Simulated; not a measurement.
La₃InN (antiperovskite structure)

Method: HSE06, scalar-relativistic; no spin polarisation; PAW, 420 eV, Γ-centred 4×4×4 mesh, 0.05 eV Gaussian smearing; PAW files: the program's generated set soft_2.

```
La In N
1.0
     5.13767    0.00000    0.00000
     0.00000    5.13767    0.00000
     0.00000    0.00000    5.13767
La In N
3 1 1
Direct
  0.00000 0.50000 0.50000
  0.50000 0.00000 0.50000
  0.50000 0.50000 0.00000
  0.00000 0.00000 0.00000
  0.50000 0.50000 0.50000
```

The start was a prototype's sites filled with these elements; the Crystallography Open Database holds the compound in this structure.

The volume is at zero pressure for this level.

The cell has space group Pm-3m (read at 0.01 Å). In it the stress is 0.01, 0.01, 0.01, 0.00, 0.00, 0.00 GPa and the largest force component 0.000 eV/Å. Each change below starts from this cell, without further relaxation. Stress is in GPa, positive in compression, in the order xx, yy, zz, yz, xz, xy; energies are counted from the cell above and are free energies with the smearing's entropy, which match forces and stress in a metal.

**Question.** One atom was moved along a Cartesian axis, and these forces appeared. Which atom, and about how far?
```tsv
atom	Fx (eV/Å)	Fy	Fz
La1	0.000	-0.227	0.000
La2	0.000	0.137	0.000
La3	0.000	-0.028	0.000
In4	0.000	0.043	0.000
N5	0.000	0.075	0.000
```

**Answer.** Atom 1 (La) is moved by 0.05 Å along y; the energy changes by 5.7 meV per cell.

**Question.** What stress follows from an engineering strain of 3 % in yz, atoms carried along?

**Answer.** -0.05, 0.00, 0.00, -1.33, 0.00, 0.00 GPa; the energy changes by 16.8 meV per cell.
The change of the stress over the strain gives a clamped-atom stiffness of about 44 GPa for this component.

These numbers lack spin–orbit coupling. The cell is a metal with an odd number of electrons, and spin polarisation wasn't tried. Pressures of hybrids are less tightly converged. For a metal under a hybrid functional this mesh is coarse.

The restoring force on the displaced La shows that the structure resists this sideways motion across the La-N bonds. La2 responds far more strongly than In, although the La-La and La-In contacts have the same length and are equally inclined to the displacement. The likely reason is charge: repulsion between La cations adds to the coupling along y, whereas attraction between La and the more electronegative In offsets part of it. The same picture accounts for the signs on the atoms reached at right angles to the motion, negative for La3 and positive for N, although covalent La-N bonding and metallic screening must also shape the magnitudes.

The shear stiffness of 44 GPa is more general than its clamped-atom label implies. Every atom sits on an inversion centre, so a uniform strain produces no internal displacement to first order, and relaxing the atoms would leave the linear elastic constant unchanged. Because all periodic images move together, neither test probes tilting of the N-centred octahedra, the usual distortion of this structure family.

Timing: 3 timed runs behind this (HSE06 single point; inputs of 5 atoms) took 75 s to 6 min of wall time each, on 4 threads of Arm Neoverse V1. Launch command: `dft run input.yaml --threads 4 --pin off --max-ram 8192MiB --backend cpu --events-out ev --progress --plain --runs-dir out`. The hosts were shared, and the program was a development build.
